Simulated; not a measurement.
All numbers below come from DFT PBE, scalar-relativistic, plane waves, PAW. All cells share a 420 eV cutoff and Γ-centred k meshes spaced about 0.3 Å⁻¹ or finer (0.25 for metals, 2π included). No spin polarisation in the final relaxations.

These are static total energies at zero pressure. All come from trial cells, and lower structures may exist.

Task: Which of these relaxed structures of Ti4RuC is the lowest in energy?
1.

```cif
data_structure
_symmetry_space_group_name_H-M 'P4/nmm:1'
_symmetry_Int_Tables_number 129
_cell_length_a 3.0796
_cell_length_b 3.0796
_cell_length_c 17.9723
_cell_angle_alpha 90.000
_cell_angle_beta 90.000
_cell_angle_gamma 90.000
_cell_volume 170.44
loop_
_atom_site_label
_atom_site_type_symbol
_atom_site_symmetry_multiplicity
_atom_site_Wyckoff_symbol
_atom_site_fract_x
_atom_site_fract_y
_atom_site_fract_z
_atom_site_occupancy
Ti1 Ti 2 c 0.00000 0.50000 0.65459 1
Ti2 Ti 2 c 0.50000 0.00000 0.17725 1
Ti3 Ti 2 c 0.50000 0.00000 0.94373 1
Ti4 Ti 2 c 0.50000 0.00000 0.55269 1
Ru1 Ru 2 c 0.50000 0.00000 0.74175 1
C1 C 2 c 0.50000 0.00000 0.06192 1
```

2.

```cif
data_structure
_symmetry_space_group_name_H-M 'P-3m1'
_symmetry_Int_Tables_number 164
_cell_length_a 3.0210
_cell_length_b 3.0210
_cell_length_c 11.1048
_cell_angle_alpha 90.000
_cell_angle_beta 90.000
_cell_angle_gamma 120.000
_cell_volume 87.77
loop_
_atom_site_label
_atom_site_type_symbol
_atom_site_symmetry_multiplicity
_atom_site_Wyckoff_symbol
_atom_site_fract_x
_atom_site_fract_y
_atom_site_fract_z
_atom_site_occupancy
Ti1 Ti 2 d 0.33333 0.66667 0.60807 1
Ti2 Ti 2 d 0.33333 0.66667 0.17262 1
Ru1 Ru 1 a 0.00000 0.00000 0.00000 1
C1 C 1 b 0.00000 0.00000 0.50000 1
```

3.

```cif
data_structure
_symmetry_space_group_name_H-M 'I4mm'
_symmetry_Int_Tables_number 107
_cell_length_a 3.0797
_cell_length_b 3.0797
_cell_length_c 18.0320
_cell_angle_alpha 90.000
_cell_angle_beta 90.000
_cell_angle_gamma 90.000
_cell_volume 171.02
loop_
_atom_site_label
_atom_site_type_symbol
_atom_site_symmetry_multiplicity
_atom_site_Wyckoff_symbol
_atom_site_fract_x
_atom_site_fract_y
_atom_site_fract_z
_atom_site_occupancy
Ti1 Ti 2 a 0.00000 0.00000 0.38493 1
Ti2 Ti 2 a 0.50000 0.50000 0.11813 1
Ti3 Ti 2 a 0.00000 0.00000 0.00242 1
Ti4 Ti 2 a 0.50000 0.50000 0.28624 1
Ru1 Ru 2 a 0.00000 0.00000 0.19787 1
C1 C 2 a 0.50000 0.50000 0.00141 1
```

Result: 1. It has space group P4/nmm (No. 129); the next, 3, with space group I4mm (No. 107), lies 10 meV/atom higher. Counting Ru or Ti atoms around C (for each partner element, those within 1.25 times its shortest distance or 1.15 times the sum of covalent radii, where it is the nearest in units of that sum or under 1.3), the lowest and the next both have C 6.

The k mesh leaves some 4 meV/atom of noise in the energy of each metallic cell. A magnetic state wasn't ruled out in cells without spin, among them P4/nmm. With atoms moved at random, P4/nmm came back. Without a clear test, and held by symmetry: I4mm and P-3m1.

Some candidate types were left out of the draw beforehand, so a known form may be missing.

Timing: 6 of the runs behind this (PBE cell relaxation; inputs of 6 to 12 atoms) needed 24 s to 10 min of wall time each (median 2.6 min), on one thread of AMD EPYC (Zen 3). Launch command: `dft run input.yaml --threads 1 --pin off --max-ram 2560MiB --backend cpu --events-out ev --progress --plain --runs-dir out`. The hosts were shared, so the times are rough. The program was a development build.
